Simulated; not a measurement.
## O started in the widest void in wurtzite ZnO, 97 atoms, charge −1

All numbers come from an electronic-structure code (PAW, plane waves, no spin–orbit coupling) at the single k point (¼, ¼, ¼) without its symmetry partners. The atoms were relaxed with PBEsol in a fixed cell; other functionals are single points on those atoms unless said otherwise. The valence top and gap of the host come from its small cell on a dense mesh, with the band extrema sought between the mesh points, lined up by the mean potential, PBEsol gap 0.70 eV, HSE06 gap 2.53 eV. The charge correction uses an assumed dielectric constant of 8.3.

Relaxed structure:

```
Zn O
1.0
     9.68977    0.00000    0.00000
     0.00000   11.18878    0.00000
     0.00000    0.00000   10.42904
Zn O
48 49
Direct
  0.16723 0.08341 0.25249
  0.16725 0.07516 0.75228
  0.99748 0.33537 0.25123
  0.01407 0.32309 0.75678
  0.50134 0.08358 0.25198
  0.49804 0.08856 0.75089
  0.33715 0.33532 0.25356
  0.32335 0.32762 0.75676
  0.16650 0.58521 0.24915
  0.16297 0.58249 0.74617
  0.00067 0.83194 0.24942
  0.99555 0.82973 0.74743
  0.83249 0.08333 0.25163
  0.83326 0.08777 0.75008
  0.66794 0.33369 0.24528
  0.66509 0.33928 0.74416
  0.50110 0.58399 0.24484
  0.50386 0.57991 0.74312
  0.33316 0.83234 0.25019
  0.33491 0.83021 0.74889
  0.83469 0.58432 0.23885
  0.81970 0.57755 0.73747
  0.66708 0.83010 0.25017
  0.66408 0.85133 0.75543
  0.99892 0.16912 0.50021
  0.00056 0.16460 0.00436
  0.33572 0.16973 0.50102
  0.33170 0.16518 0.00461
  0.16908 0.41662 0.49824
  0.16638 0.41857 0.00554
  0.00212 0.66795 0.49686
  0.99681 0.66504 0.99201
  0.66699 0.16547 0.49971
  0.66609 0.16745 0.99810
  0.51208 0.42214 0.50718
  0.49888 0.41627 0.99524
  0.33382 0.66750 0.49880
  0.33275 0.66522 0.99609
  0.16754 0.91942 0.50062
  0.16563 0.91363 0.00037
  0.83052 0.42153 0.50301
  0.83310 0.41612 0.99138
  0.67022 0.66126 0.50417
  0.66526 0.66811 0.99045
  0.50153 0.91415 0.50019
  0.49715 0.91797 0.00316
  0.83318 0.91457 0.49961
  0.83461 0.91802 0.00235
  0.00013 0.16693 0.19316
  0.00460 0.16051 0.68923
  0.33397 0.16727 0.19346
  0.32806 0.16360 0.69025
  0.16745 0.41676 0.19417
  0.16598 0.41610 0.68750
  0.00341 0.66849 0.18086
  0.99351 0.66358 0.68656
  0.66700 0.16490 0.18708
  0.66559 0.16787 0.68930
  0.50074 0.41688 0.18523
  0.48412 0.40831 0.70112
  0.33259 0.66751 0.18535
  0.33176 0.66464 0.68810
  0.16706 0.91741 0.18962
  0.16534 0.91069 0.68960
  0.83422 0.41634 0.18161
  0.85053 0.39939 0.70212
  0.66661 0.66733 0.18065
  0.65736 0.69019 0.70136
  0.50036 0.91646 0.19209
  0.49438 0.92307 0.68902
  0.83362 0.91636 0.19138
  0.83445 0.92144 0.68881
  0.16748 0.08644 0.44121
  0.16631 0.08099 0.94179
  0.99685 0.33664 0.44093
  0.00386 0.33056 0.94468
  0.49978 0.08126 0.44075
  0.49809 0.08397 0.94052
  0.33999 0.33654 0.44240
  0.32899 0.33098 0.94573
  0.16839 0.58357 0.43799
  0.16552 0.58204 0.93619
  0.00237 0.83600 0.43841
  0.99836 0.83362 0.93718
  0.83452 0.08149 0.44042
  0.83403 0.08416 0.93982
  0.66943 0.32577 0.43101
  0.66523 0.33262 0.93667
  0.49559 0.58854 0.43093
  0.49852 0.58269 0.93564
  0.33250 0.83508 0.43911
  0.33326 0.83318 0.93878
  0.84462 0.58991 0.42245
  0.83062 0.58256 0.93073
  0.66758 0.82811 0.44029
  0.66583 0.83902 0.94359
  0.68356 0.50762 0.59396
```

Chemical potentials μ are those of reference phases of the elements at zero temperature by the same functional (the usual solids, diamond for C, grey Sn, and the molecules H2, N2, O2, F2, Cl2, Br2 and S8).

| functional | E(defect) − E(host) − Σ nμ + q·E_VBM (eV) | monopole (eV) | alignment (eV) | formation energy at E_F = VBM (eV) | moment (μB) | wall time, shared host |
| --- | --- | --- | --- | --- | --- | --- |
| PBEsol | 3.26 | 0.24 | -0.07 | 3.43 | 1.0 | 20 s on NVIDIA GB200 (relaxation) |

**Question.** Estimate the formation energy and moment that HSE06 gives on these atoms.

**Answer.** 5.37 eV at E_F = VBM (5.20 eV before the monopole term 0.24 eV and the alignment -0.07 eV), moment 1.0 μB.

HSE06 one-electron levels near the gap (the ten most localised at most), from the host's valence top, not corrected for the charge's images:

| level (eV) | spin | filling | atoms sharing it | element of the atom with most weight |
| --- | --- | --- | --- | --- |
| -0.21 | up | 1.00 | 38.8 | spread |
| -0.19 | up | 1.00 | 44.3 | spread |
| -0.17 | down | 1.00 | 70.9 | spread |
| -0.11 | up | 1.00 | 67.7 | spread |
| -0.09 | down | 1.00 | 66.8 | spread |
| -0.01 | up | 1.00 | 10.5 | O |
| 0.04 | up | 1.00 | 9.4 | O |
| 0.25 | down | 1.00 | 7.1 | O |
| 0.30 | down | 1.00 | 7.5 | O |
| 2.11 | down | 0.00 | 4.1 | O |

All elements are taken at their own reference at once; growth conditions shift these energies, within the limits that competing phases set.

One k point and a cell of this size can leave errors of several tenths of an eV in such numbers.
